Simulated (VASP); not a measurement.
# Si49H20 in VASP: notebook, part 2 of 2

VASP 6.6.1.

## 4. Single point, r2SCAN+rVV10

File INCAR:

```
SYSTEM = Si49H20
PREC     = Accurate       ! precision mode
ENCUT    = 400            ! plane-wave cutoff, eV
EDIFF    = 1E-6           ! SCF threshold, eV
ISMEAR   = 0              ! smearing method
SIGMA    = 0.05           ! smearing width, eV
LREAL    = Auto         
LASPH    = .True.         ! aspherical terms in the spheres
NELM     = 60             ! most SCF steps
ALGO     = Normal         ! electronic algorithm
ISIF     = 2              ! what is computed and relaxed
LWAVE    = .False.        ! write WAVECAR
LCHARG   = .False.        ! write CHGCAR
METAGGA  = R2SCAN         ! meta-GGA
LMIXTAU  = .True.       
LUSE_VDW = .True.       
IVDW_NL  = 2            
BPARAM   = 11.95        
CPARAM   = 0.0093       
NBANDS   = 148            ! bands
ISYM     = 0            
LUSENCCL = .False.
```

File KPOINTS:

```
regular mesh
0
Gamma
  1 1 1
  0 0 0
```

POSCAR is that of step 3.

Potentials or basis: VASP PAW PBE potentials, release 64 (Si, H).

Command:

```console
cat potpaw_PBE.64/Si/POTCAR potpaw_PBE.64/H/POTCAR > POTCAR
mpirun -np 1 vasp_gam > vasp.out
```

OUTCAR:

```text
SYSTEM = Si49H20
   PREC = Accurate
   ENCUT = 400
   EDIFF = 1E-6
   ISMEAR = 0
   LREAL = Auto
   LASPH = .True.
   NELM = 60
   ISIF = 2
   METAGGA = R2SCAN
   IVDW_NL = 2
   BPARAM = 11.95
   ISYM = 0

 ion  position               nearest neighbor table
   1  0.685  0.315  0.410-   9 2.34  15 2.34   8 2.35  24 3.13  20 3.13
   2  0.814  0.682  0.410-  16 2.33  10 2.33   5 2.33  24 3.09
   3  0.049  0.951  0.429-  69 1.50  11 2.35  10 2.35   6 2.40
   4  0.318  0.186  0.410-  12 2.33  11 2.33   7 2.33  20 3.09
[... 462 lines left out ...]
  Total       14.1923895      3.9500313     -4.0761498      0.0027150     -0.0451340      1.0182336
  in kB        8.2265507      2.2896167     -2.3627207      0.0015737     -0.0261617      0.5902143
  external PRESSURE =       2.7178156 kB  Pullay stress =       0.0000000 kB

 VOLUME and BASIS-vectors are now :
 -----------------------------------------------------------------------------
  energy-cutoff  :      400.00
  volume of cell :     2764.07
      direct lattice vectors                 reciprocal lattice vectors
     7.680593857  7.680593857  0.000000000     0.065099133  0.065099133 -0.000000000
    -7.680593857  7.680593857  0.000000000    -0.065099133  0.065099133  0.000000000
     0.000000000  0.000000000 23.427650000     0.000000000 -0.000000000  0.042684606

 POSITION                                       TOTAL-FORCE (eV/Angst)
 -----------------------------------------------------------------------------------
      2.84202      7.68098      9.60343        -0.094080     -0.000140     -0.047430
      1.01213     11.49320      9.60143         0.132711     -0.012211     -0.062238
     -6.92157      7.68130     10.03892        -0.048048     -0.000154      0.153326
      1.01189      3.86848      9.60114         0.133110      0.012412     -0.062068
      3.24825     11.54648     10.27067        -0.174078     -0.015710     -0.117701
     -4.52026      7.68016     10.01290         0.024880      0.000268      0.107363
[... 61 lines left out ...]
     -2.83724      6.52211     12.45391        -0.090716      0.138150     -0.021623
     -7.48987      7.68116     11.42816         0.060248      0.000207     -0.153346
 -----------------------------------------------------------------------------------
    total drift:                               -0.000404      0.000760     -0.039660

  FREE ENERGIE OF THE ION-ELECTRON SYSTEM (eV)
  ---------------------------------------------------
  free  energy   TOTEN  =      -478.5412324093 eV

  energy  without entropy=     -478.5412324093  energy(sigma->0) =     -478.54123241
```

stdout:

```text
Offloading initialized ...    1 GPUs detected
 POSCAR found type information on POSCAR SiH
 POSCAR found :  2 types and      69 ions
 scaLAPACK will be used selectively (only on CPU)
 -----------------------------------------------------------------------------
|                                                                             |
|                                                                             |
[... 26 lines left out ...]
Total rVV10 correction in eV:      5.4208834   283.0415509
Total rVV10 correction in eV:      5.5986999   283.0536362
Total rVV10 correction in eV:      6.0845770   283.0644264
Total rVV10 correction in eV:      6.0711013   283.0649773
Total rVV10 correction in eV:      6.1023513   283.0639939
Total rVV10 correction in eV:      6.1284262   283.0590996
[... 19 lines left out ...]
Total rVV10 correction in eV:      6.1838859   283.0415668
Total rVV10 correction in eV:      6.1838909   283.0415784
```

It took 17 min on 1 × NVIDIA H100 80GB with 1 thread of AMD EPYC 7R13 (Zen 3), shared host; peak memory 2.2 GiB.

What came out:

| Item | Value |
| --- | --- |
| Free energy | -478.5412 eV |
| Largest force | 0.477 eV/Å |
| Band gap on the k mesh | 0.63 eV, direct |

Forces on the atoms (eV/Å):
```
Si  -0.094  0.000 -0.047
Si   0.133 -0.012 -0.062
Si  -0.048  0.000  0.153
Si   0.133  0.012 -0.062
Si  -0.174 -0.016 -0.118
Si   0.025  0.000  0.107
Si  -0.175  0.017 -0.119
Si   0.157  0.001 -0.118
Si  -0.075 -0.088  0.073
Si   0.061 -0.068  0.032
Si   0.062  0.068  0.032
Si   0.083 -0.076  0.069
Si  -0.032  0.014  0.065
Si  -0.032 -0.014  0.066
Si  -0.075  0.088  0.074
Si   0.084  0.076  0.068
Si   0.024  0.006  0.003
Si  -0.027 -0.050  0.043
Si  -0.027  0.050  0.044
Si   0.003 -0.011  0.115
Si  -0.001  0.000 -0.004
Si  -0.001  0.000 -0.005
Si   0.024 -0.006  0.003
Si   0.003  0.012  0.115
Si   0.007  0.000 -0.011
Si  -0.016  0.008 -0.042
Si  -0.006  0.000 -0.030
Si  -0.016 -0.007 -0.042
Si  -0.007 -0.012 -0.014
Si   0.001  0.000 -0.029
Si  -0.007  0.012 -0.015
Si  -0.003  0.000 -0.053
Si   0.003  0.000 -0.043
Si   0.018 -0.006 -0.048
Si   0.031  0.000 -0.032
Si   0.018  0.006 -0.048
Si   0.003  0.004 -0.048
Si   0.001  0.000 -0.041
Si   0.003 -0.004 -0.048
Si   0.020  0.000 -0.040
Si   0.282  0.027 -0.216
Si  -0.378 -0.019 -0.266
Si  -0.378  0.019 -0.266
Si  -0.353 -0.003 -0.236
Si   0.320 -0.001 -0.273
Si   0.320  0.002 -0.273
Si   0.282 -0.026 -0.215
Si  -0.354  0.003 -0.237
Si   0.068 -0.001  0.110
H   -0.450 -0.025  0.101
H    0.432  0.025  0.183
H   -0.426  0.030  0.201
H    0.461 -0.028  0.076
H   -0.426 -0.030  0.201
H    0.461  0.028  0.076
H   -0.425  0.028  0.198
H    0.468 -0.031  0.087
H   -0.464  0.008  0.088
H    0.435 -0.017  0.180
H   -0.463 -0.008  0.088
H    0.435  0.017  0.180
H   -0.450  0.025  0.101
H    0.432 -0.024  0.183
H   -0.425 -0.028  0.198
H    0.468  0.031  0.087
H   -0.072 -0.152 -0.024
H    0.149  0.008 -0.101
H   -0.091  0.138 -0.022
H    0.060  0.000 -0.153
```

Caveat: the PAW data sets were made with another functional, which shifts forces and pressure a little. r2SCAN opens gaps a little over a GGA but as a rule still falls short of measured ones.

## 5. Summary

```csv
level,gap on the mesh (eV),largest force (eV/Å)
RPBE,0.53,0.44
RPBE+D3(BJ),0.53,0.47
r2SCAN+rVV10,0.63,0.48
```

Alike in all rows: task single point; potentials or basis VASP PAW PBE potentials, release 64 (Si, H); no spin polarisation; cell as given; k mesh 1 × 1 × 1; cutoff (eV) 400; smearing gaussian 0.05 eV.

On the cell as given the gap runs from 0.53 eV (RPBE) to 0.63 eV (r2SCAN+rVV10).

Caveats: the PAW data sets were made with another functional, which shifts forces and pressure a little.

Absolute energies hang on the potentials; compare differences alone.
